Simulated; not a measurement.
# What DFT gives for Te

```xyz
1
Lattice="-0.0920 2.6695 2.6581 2.6185 -0.0374 2.6035 2.6017 2.5981 -0.0206" Properties=species:S:1:pos:R:3 pbc="T T T"
Te    5.0882    2.6502    2.5576
```

Single point with r2SCAN, no spin polarisation. Cutoff 500 eV, PAW datasets, 6×6×6 (shifted by 0, 0.5, 0 steps) k mesh, gaussian filling (width 0.0417 eV).

Contacts: Te–Te at 3.68 Å: least valence density 0.10 e/Å³ and ELF 0.23 there. These are pseudo-fields; inside the PAW spheres they differ from the all-electron ones.
Stress: The pressure is -7.6 GPa (compression positive), so with the atoms held at these fractions the cell would first shrink. The principal stresses -8.9, -8.1, -5.8 GPa differ, so its shape would change too.
Electronic structure: It is a metal, with about 1.5 states/eV a cell as the mean within 0.25 eV of the Fermi level, mostly Te p (98 %).

Origin: a cell with some sites substituted, so it need not be a known compound. Caveats: many states at the Fermi level without spin polarisation, so a magnetic state may lie lower; the k mesh is coarse if the cell is a metal.

Cost: 13 s on 2 threads of Arm Neoverse N1 (shared host), peak memory 0.46 GiB (start from a saved density). The time holds forces, stress, Bader, DOS, ELF.
